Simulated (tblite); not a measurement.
# CsCl at GFN2-xTB (tblite): moving one setting at a time

Aim: start from a run with usual settings and see what each changed setting does to the results.

Program: tblite 0.8.0. Level of theory: GFN2-xTB (tblite), atoms fixed, no spin polarisation. These are calculated values, not measurements.

## (1) The system as given

Symmetry: P-6m2, No. 187, hexagonal system. The conventional cell has a = 5.708 Å, b = 5.708 Å, c = 24.600 Å, α = 90.00°, β = 90.00°, γ = 120.00°. Cs (site symmetry -6m2) is surrounded by 3 Cl at 3.30 Å. Around Cl (site symmetry -6m2) lie 3 Cs at 3.30 Å.

As a file:

```xyz
2
Lattice="5.7080 0.0000 0.0000 -2.8540 4.9433 0.0000 0.0000 0.0000 24.6000" Properties=species:S:1:pos:R:3 pbc="T T T"
Cs    0.0000    3.2955    8.2024
Cl    2.8540    1.6478    8.1976
```

The cell holds a single layer (honeycomb monolayer) with vacuum along c; the form is built, and need not be the compound's stable one.

## (2) The reference run

The input, run.py:

```python
import json
from ase import Atoms
from ase.build import make_supercell
from ase.units import Bohr, GPa, Hartree
from tblite.interface import Calculator

atoms = Atoms(['Cs', 'Cl'],
              cell=[[5.708009, 0.0, 0.0], [-2.854005, 4.943281, 0.0], [0.0, 0.0, 24.6]],
              scaled_positions=[[0.333333, 0.666667, 0.33343], [0.666667, 0.333333, 0.333236]],
              pbc=True)
cluster = make_supercell(atoms, [[2, 0, 0], [0, 2, 0], [0, 0, 1]])
calc = Calculator('GFN2-xTB', cluster.numbers, cluster.positions / Bohr, lattice=cluster.cell[:] / Bohr, periodic=cluster.pbc)
calc.set('temperature', 0.02 / Hartree)
calc.set('max-iter', 150)
res = calc.singlepoint()
levels = res.get('orbital-energies') * Hartree
nv = round(res.get('orbital-occupations').sum() / 2)
cells = len(cluster) // len(atoms)
out = {'energy_per_cell': res.get('energy') * Hartree / cells, 'homo': levels[nv - 1], 'lumo': levels[nv],
       'stress': (-res.get('virial') * Hartree / cluster.get_volume() / GPa).tolist(), 'charges': res.get('charges')[:len(atoms)].tolist(), 'electrons': 2 * nv / cells}
json.dump(out, open('results.json', 'w'))
for key, value in out.items():
    print(key, value)
```

Command:

```sh
python run.py
```

Log:

```text
------------------------------------------------------------
  cycle        total energy    energy error   density error
------------------------------------------------------------
      1     -19.27307590311  -1.9273798E+01   2.8949904E-01
      2     -19.32630168482  -5.3225782E-02   1.6396507E-01
      3     -19.36186544508  -3.5563760E-02   2.6952228E-01
      4     -19.37353353545  -1.1668090E-02   2.1325741E-01
      5     -19.38803551341  -1.4501978E-02   1.2094077E-02
      6     -19.38808223630  -4.6722893E-05   3.2161518E-02
      7     -19.38818614616  -1.0390986E-04   2.5256123E-02
      8     -19.38828293382  -9.6787654E-05   1.4900327E-02
      9     -19.38831824567  -3.5311857E-05   8.2449703E-03
     10     -19.38832832657  -1.0080898E-05   4.7325666E-03
     11     -19.38833180845  -3.4818804E-06   2.5086905E-03
     12     -19.38833289905  -1.0905931E-06   1.0856279E-03
     13     -19.38833312120  -2.2215580E-07   3.5584581E-04
     14     -19.38833314765  -2.6448340E-08   1.2229916E-06
------------------------------------------------------------

 total:                                   0.064 sec
energy_per_cell -131.89585441244043
homo -10.64058087180601
lumo -6.737535833580075
stress [[-0.2253195208499023, -3.713763557616541e-06, 2.67787026564289e-09], [-3.7137635576136226e-06, -0.2253239099644144, -1.500520927239659e-09], [2.677870265636433e-09, -1.5005209272397054e-09, 0.030289317768455736]]
charges [0.7005160607001224, -0.7005161237981804]
electrons 8.0
```

It took 0.79 s on 1 thread of Arm Neoverse V1, shared host; peak memory 0.09 GiB.

Gap 3.90 eV. The 8 atoms of the cluster fold only a few k-points onto the zone centre, so gap and energy may not be converged in the cluster's size.

## (3) Change: accuracy = 0.01

run.py: that of step 2 with these lines changed.

```diff
@@ -14,2 +14,3 @@
 calc.set('max-iter', 150)
+calc.set('accuracy', 0.01)
 res = calc.singlepoint()
```

Command:

```sh
python run.py
```

Log:

```text
------------------------------------------------------------
  cycle        total energy    energy error   density error
------------------------------------------------------------
      1     -19.27307590311  -1.9273798E+01   2.8949904E-01
      2     -19.32630168482  -5.3225782E-02   1.6396507E-01
      3     -19.36186544508  -3.5563760E-02   2.6952228E-01
      4     -19.37353353545  -1.1668090E-02   2.1325741E-01
      5     -19.38803551341  -1.4501978E-02   1.2094077E-02
      6     -19.38808223630  -4.6722893E-05   3.2161518E-02
      7     -19.38818614616  -1.0390986E-04   2.5256123E-02
      8     -19.38828293382  -9.6787654E-05   1.4900327E-02
      9     -19.38831824567  -3.5311857E-05   8.2449703E-03
     10     -19.38832832657  -1.0080898E-05   4.7325666E-03
     11     -19.38833180845  -3.4818804E-06   2.5086905E-03
     12     -19.38833289905  -1.0905931E-06   1.0856279E-03
     13     -19.38833312120  -2.2215580E-07   3.5584581E-04
     14     -19.38833314765  -2.6448340E-08   1.2229916E-06
     15     -19.38833314730   3.5454661E-10   4.0481375E-05
     16     -19.38833314765  -3.5843328E-10   2.3874949E-07
     17     -19.38833314765   5.5422333E-13   1.6516263E-06
     18     -19.38833314765  -5.1159077E-13   4.3282508E-07
     19     -19.38833314765  -4.9737992E-14   6.4278468E-10
------------------------------------------------------------

 total:                                   0.067 sec
energy_per_cell -131.89585441246695
homo -10.640579529878266
lumo -6.737542686749108
stress [[-0.22531887089830885, -3.7136471915035442e-06, 2.6773154720017273e-09], [-3.7136471914968154e-06, -0.22532325981612697, -1.5001309426688905e-09], [2.6773154720006094e-09, -1.5001309426722702e-09, 0.030289281727306588]]
charges [0.7005155050154146, -0.7005155681196625]
electrons 8.0
```

It took 0.8 s on 1 thread of Arm Neoverse V1, shared host; peak memory 0.091 GiB.

Against the reference run the gap moves by 0.00 eV and the energy by 0.0 meV/atom.

## (4) Change: temperature = 0.1

run.py: that of step 3 with these lines changed.

```diff
@@ -12,5 +12,4 @@
 calc = Calculator('GFN2-xTB', cluster.numbers, cluster.positions / Bohr, lattice=cluster.cell[:] / Bohr, periodic=cluster.pbc)
-calc.set('temperature', 0.02 / Hartree)
+calc.set('temperature', 0.1 / Hartree)
 calc.set('max-iter', 150)
-calc.set('accuracy', 0.01)
 res = calc.singlepoint()
```

Command:

```sh
python run.py
```

Log:

```text
------------------------------------------------------------
  cycle        total energy    energy error   density error
------------------------------------------------------------
      1     -19.27307590311  -1.9273798E+01   2.8949904E-01
      2     -19.32630168482  -5.3225782E-02   1.6396507E-01
      3     -19.36186392055  -3.5562236E-02   2.6951668E-01
      4     -19.37353359583  -1.1669675E-02   2.1325485E-01
      5     -19.38803691357  -1.4503318E-02   1.2103072E-02
      6     -19.38808254047  -4.5626907E-05   3.2143501E-02
      7     -19.38818628102  -1.0374054E-04   2.5243173E-02
      8     -19.38828303331  -9.6752297E-05   1.4884863E-02
      9     -19.38831827460  -3.5241286E-05   8.2364259E-03
     10     -19.38832833327  -1.0058673E-05   4.7288669E-03
     11     -19.38833180985  -3.4765757E-06   2.5071912E-03
     12     -19.38833289930  -1.0894521E-06   1.0852069E-03
     13     -19.38833312132  -2.2202648E-07   3.5586169E-04
     14     -19.38833314778  -2.6460089E-08   1.2132957E-06
------------------------------------------------------------

 total:                                   0.065 sec
energy_per_cell -131.8958544133527
homo -10.640580844419137
lumo -6.737535941284405
stress [[-0.2253195023409426, -3.713763336627001e-06, 2.67787061065684e-09], [-3.7137633366238774e-06, -0.2253238914552089, -1.5005210708850176e-09], [2.6778706106501644e-09, -1.5005210708814899e-09, 0.030289316739513666]]
charges [0.7005160460903068, -0.7005161091883743]
electrons 8.0
```

Run time: 0.8 s. Hardware: 1 thread of Arm Neoverse V1, shared host; peak memory 0.09 GiB.

Against the reference run the gap moves by 0.00 eV and the energy by 0.0 meV/atom.

## (5) Change: temperature = 0.001

run.py: that of step 4 with these lines changed.

```diff
@@ -12,3 +12,3 @@
 calc = Calculator('GFN2-xTB', cluster.numbers, cluster.positions / Bohr, lattice=cluster.cell[:] / Bohr, periodic=cluster.pbc)
-calc.set('temperature', 0.1 / Hartree)
+calc.set('temperature', 0.001 / Hartree)
 calc.set('max-iter', 150)
```

Command:

```sh
python run.py
```

Log:

```text
------------------------------------------------------------
  cycle        total energy    energy error   density error
------------------------------------------------------------
      1     -19.27307590311  -1.9273798E+01   2.8949904E-01
      2     -19.32630168482  -5.3225782E-02   1.6396507E-01
      3     -19.36186544508  -3.5563760E-02   2.6952228E-01
      4     -19.37353353545  -1.1668090E-02   2.1325741E-01
      5     -19.38803551341  -1.4501978E-02   1.2094077E-02
      6     -19.38808223630  -4.6722893E-05   3.2161518E-02
      7     -19.38818614616  -1.0390986E-04   2.5256123E-02
      8     -19.38828293382  -9.6787654E-05   1.4900327E-02
      9     -19.38831824567  -3.5311857E-05   8.2449703E-03
     10     -19.38832832657  -1.0080898E-05   4.7325666E-03
     11     -19.38833180845  -3.4818804E-06   2.5086905E-03
     12     -19.38833289905  -1.0905931E-06   1.0856279E-03
     13     -19.38833312120  -2.2215580E-07   3.5584581E-04
     14     -19.38833314765  -2.6448340E-08   1.2229916E-06
------------------------------------------------------------

 total:                                   0.065 sec
energy_per_cell -131.89585441244043
homo -10.64058087180601
lumo -6.737535833580075
stress [[-0.2253195208499023, -3.713763557616541e-06, 2.67787026564289e-09], [-3.7137635576136226e-06, -0.2253239099644144, -1.500520927239659e-09], [2.677870265636433e-09, -1.5005209272397054e-09, 0.030289317768455736]]
charges [0.7005160607001224, -0.7005161237981804]
electrons 8.0
```

Run time: 0.79 s. Hardware: 1 thread of Arm Neoverse V1, shared host; peak memory 0.091 GiB.

Against the reference run the gap moves by 0.00 eV and the energy by 0.0 meV/atom.

## (6) Change: max-iter = 2

run.py: that of step 5 with these lines changed.

```diff
@@ -12,4 +12,4 @@
 calc = Calculator('GFN2-xTB', cluster.numbers, cluster.positions / Bohr, lattice=cluster.cell[:] / Bohr, periodic=cluster.pbc)
-calc.set('temperature', 0.001 / Hartree)
-calc.set('max-iter', 150)
+calc.set('temperature', 0.02 / Hartree)
+calc.set('max-iter', 2)
 res = calc.singlepoint()
```

Command:

```sh
python run.py
```

Log:

```text
[... start of the log left out ...]
------------------------------------------------------------
  cycle        total energy    energy error   density error
------------------------------------------------------------
      1     -19.27307590311  -1.9273798E+01   2.8949904E-01
      2     -19.32630168482  -5.3225782E-02   1.6396507E-01
------------------------------------------------------------

 total:                                   0.059 sec
tblite.exceptions.TBLiteRuntimeError: SCF not converged in 2 cycles
```

Wall time 0.77 s (1 thread of Arm Neoverse V1, shared host); peak memory 0.09 GiB.

The run did not converge.

## (7) Change: cluster = 1x1x1

run.py: that of step 6 with these lines changed.

```diff
@@ -10,6 +10,6 @@
               pbc=True)
-cluster = make_supercell(atoms, [[2, 0, 0], [0, 2, 0], [0, 0, 1]])
+cluster = make_supercell(atoms, [[1, 0, 0], [0, 1, 0], [0, 0, 1]])
 calc = Calculator('GFN2-xTB', cluster.numbers, cluster.positions / Bohr, lattice=cluster.cell[:] / Bohr, periodic=cluster.pbc)
 calc.set('temperature', 0.02 / Hartree)
-calc.set('max-iter', 2)
+calc.set('max-iter', 150)
 res = calc.singlepoint()
```

Command:

```sh
python run.py
```

Log:

```text
------------------------------------------------------------
  cycle        total energy    energy error   density error
------------------------------------------------------------
      1     -4.795872106088  -4.7960527E+00   2.9363581E-01
      2     -4.801824959397  -5.9528533E-03   1.8145632E-01
      3     -4.808953123430  -7.1281640E-03   1.5984483E-01
      4     -4.067324769021   7.4162835E-01   3.4183509E+00
      5     -4.074427176304  -7.1024073E-03   3.2335943E+00
      6     -4.809134444016  -7.3470727E-01   1.0358742E-01
      7     -4.809125081679   9.3623365E-06   9.3671571E-02
      8     -4.809188386235  -6.3304556E-05   6.1938020E-02
      9     -4.809199836300  -1.1450065E-05   6.1823690E-02
     10     -4.809222537906  -2.2701607E-05   5.4852351E-02
     11     -4.809242032263  -1.9494356E-05   4.6380120E-02
     12     -4.809260728016  -1.8695753E-05   3.7660119E-02
     13     -4.809275448428  -1.4720412E-05   2.9326736E-02
     14     -4.809284666710  -9.2182826E-06   2.2347906E-02
     15     -4.809291524249  -6.8575388E-06   1.4750575E-02
     16     -4.809295409880  -3.8856305E-06   7.1900142E-03
     17     -4.809296452928  -1.0430486E-06   2.4897038E-03
     18     -4.809296587585  -1.3465664E-07   6.1803457E-04
     19     -4.809296596988  -9.4035162E-09   1.2513966E-04
     20     -4.809296597221  -2.3297630E-10   4.2901551E-05
     21     -4.809296597263  -4.1397996E-11   3.1746298E-06
------------------------------------------------------------

 total:                                   0.023 sec
energy_per_cell -130.86762621379245
homo -10.350572455268187
lumo -8.643981008358917
stress [[-0.45435190460702424, -1.0930355764221375e-05, -2.172921251562144e-09], [-1.0930355764222161e-05, -0.4543645295420932, 1.1958337756925702e-09], [-2.1729212515703023e-09, 1.1958337756493334e-09, 0.04385780202632346]]
charges [0.8656490124433645, -0.865649012443367]
electrons 8.0
```

It took 0.73 s on 1 thread of Arm Neoverse V1, shared host; peak memory 0.091 GiB.

Against the reference run the gap moves by -2.20 eV and the energy by +514.1 meV/atom. One cell at the zone centre alone can't describe the crystal.

## (8) Change: cluster = 3x3x1

run.py: that of step 7 with these lines changed.

```diff
@@ -10,3 +10,3 @@
               pbc=True)
-cluster = make_supercell(atoms, [[1, 0, 0], [0, 1, 0], [0, 0, 1]])
+cluster = make_supercell(atoms, [[3, 0, 0], [0, 3, 0], [0, 0, 1]])
 calc = Calculator('GFN2-xTB', cluster.numbers, cluster.positions / Bohr, lattice=cluster.cell[:] / Bohr, periodic=cluster.pbc)
```

Command:

```sh
python run.py
```

Log:

```text
------------------------------------------------------------
  cycle        total energy    energy error   density error
------------------------------------------------------------
      1     -43.37601126281  -4.3377637E+01   3.2184580E-01
      2     -43.49936474215  -1.2335348E-01   1.6544043E-01
      3     -43.65592309916  -1.5655836E-01   4.5253290E-01
      4     -43.11333111802   5.4259198E-01   1.3526249E+00
      5     -43.45226300945  -3.3893189E-01   8.7564312E-01
      6     -43.61102254245  -1.5875953E-01   4.9109978E-01
      7     -43.63484676783  -2.3824225E-02   3.7041635E-01
      8     -43.65195681403  -1.7110046E-02   2.6359538E-01
      9     -43.66354958133  -1.1592767E-02   1.5093533E-01
     10     -43.66780211983  -4.2525385E-03   6.9067733E-02
     11     -43.66871227233  -9.1015249E-04   2.6462671E-02
     12     -43.66884600836  -1.3373603E-04   8.4731021E-03
     13     -43.66885957132  -1.3562958E-05   1.9489149E-03
     14     -43.66886020244  -6.3112016E-07   4.9369626E-05
     15     -43.66886017228   3.0162361E-08   4.0179422E-04
     16     -43.66886020675  -3.4469373E-08   7.6925442E-05
     17     -43.66886020562   1.1234107E-09   1.0849758E-04
     18     -43.66886020830  -2.6734597E-09   9.7438655E-06
------------------------------------------------------------

 total:                                   0.178 sec
energy_per_cell -132.0322458191262
homo -10.707029283366145
lumo -6.919280284748445
stress [[-0.14917513207562433, -2.6878655119285324e-06, 3.6999869425212363e-09], [-2.687865511927162e-06, -0.14917835231257778, -2.037302205563801e-09], [3.6999869425202462e-09, -2.0373022055631737e-09, 0.030719361639263816]]
charges [0.6950055233296504, -0.6950054156548074]
electrons 8.0
```

Wall time 0.91 s (1 thread of Arm Neoverse V1, shared host); peak memory 0.091 GiB.

Against the reference run the gap moves by -0.12 eV and the energy by -68.2 meV/atom. Another cluster folds other k-points onto the zone centre, and changes which images the real-space sums reach.

## (9) What moved

| change | ends | gap (eV) | energy (meV/atom) | pressure (GPa) | time |
| --- | --- | --- | --- | --- | --- |
| none | converged | 3.90 | 0 | – | 0.79 s |
| accuracy = 0.01 | converged | 0.00 | 0.0 | – | 0.8 s |
| temperature = 0.1 | converged | 0.00 | 0.0 | – | 0.8 s |
| temperature = 0.001 | converged | 0.00 | 0.0 | – | 0.79 s |
| max-iter = 2 | not converged | – | – | – | 0.77 s |
| cluster = 1x1x1 | converged | -2.20 | +514.1 | – | 0.73 s |
| cluster = 3x3x1 | converged | -0.12 | -68.2 | – | 0.91 s |

The first row holds values, the others changes from it. Keys are the program's: temperature in eV (tblite) or K (CP2K), cutoffs in Ry, CUTOFP in Å. Among the numerical settings, cluster = 1x1x1 moves the energy most (+514.1 meV/atom). 1 of the 6 changes gave no result. The changed runs test settings; they are no properties of the crystal.
